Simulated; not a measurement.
Equation of state of manganese, hcp

Theory: DFT, RPBE, plane waves (420 eV) with PAW, scalar-relativistic. (PAW data from PBE, frozen cores regenerated.)

The cell is scaled uniformly from the relaxed one, with fractional coordinates and shape fixed. Energies are extrapolated to zero smearing, pressures are those at the given smearing. Magnetic state: spin not included.

```csv
V (Å³/atom),E − E₀ (meV/atom),P (GPa)
9.627,158.9,44.48
10.065,64.3,26.36
10.502,14.3,11.79
10.940,0.0,0.06
11.377,14.6,-9.38
11.815,52.4,-16.96
12.252,108.8,-23.03
```

Task: Fit a third-order Birch-Murnaghan equation.

Result: V₀ = 10.92 Å³/atom, B₀ = 264 GPa, B₀′ = 4.4.

Timing: 7 timed runs behind this (RPBE equation of state; inputs of 2 atoms) took 5 to 7.5 s of wall time each (median 5.5 s), on 2 threads (processor not recorded). The program was a development build.
